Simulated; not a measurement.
**MoS₂, a known structure type with other elements, at an estimated volume**

```
S Mo
1.0
     3.73008    0.00000    0.00000
     0.00000    3.73008    0.00000
     0.00000    0.00000    7.61027
S Mo
4 2
Direct
  0.00000 0.00000 0.00000
  0.50000 0.50000 0.00000
  0.50000 0.00000 0.63000
  0.00000 0.50000 0.37000
  0.50000 0.00000 0.27000
  0.00000 0.50000 0.73000
```

Method: r2SCAN, no spin polarisation; PAW, plane waves to 500 eV, 9×9×5 Γ-centred mesh, gaussian occupations (width 0.0959 eV), atoms fixed.

Task: What is the formation energy?

Result: 0.34 eV an atom against the elements' usual phases (free molecules for gases, crystals otherwise, with no correction for O₂ or N₂), so at this geometry it isn't bound against them. Relaxing would lower it.

Task: What does the stress say?

Result: The pressure is -15.0 GPa (compression positive), so with the atoms held at these fractions the cell would first shrink; the forces are large, so a full relaxation may end otherwise. The principal stresses -23.4, -10.7, -10.7 GPa differ, so its shape would change too.

Task: How is the charge shared?

Result: Bader charges in e: Mo +1.34, S -0.88 to -0.46. In the mean Mo gives up most and S takes most.

Task: What do density and ELF say about some of the short contacts?

Result: S–S at 2.64 Å: least valence density 0.34 e/Å³ and ELF 0.33 there. S–Mo at 2.74 Å: least valence density 0.34 e/Å³ and ELF 0.35 there. Both are smooth PAW fields, read partly inside the augmentation spheres.

Task: Is there a gap?

Result: It is a metal, with about 9 states/eV a cell as the mean within 0.25 eV of the Fermi level, mostly Mo d (80 %) and S p (13 %).

Origin: a known structure type with other elements, at an estimated volume, so it need not be a known compound. Caveats: many states at the Fermi level without spin polarisation, so a magnetic state may lie lower.

Cost: the run behind this (6 atoms in its input) needed 42 s on one thread (processor not recorded). The program was a development build.
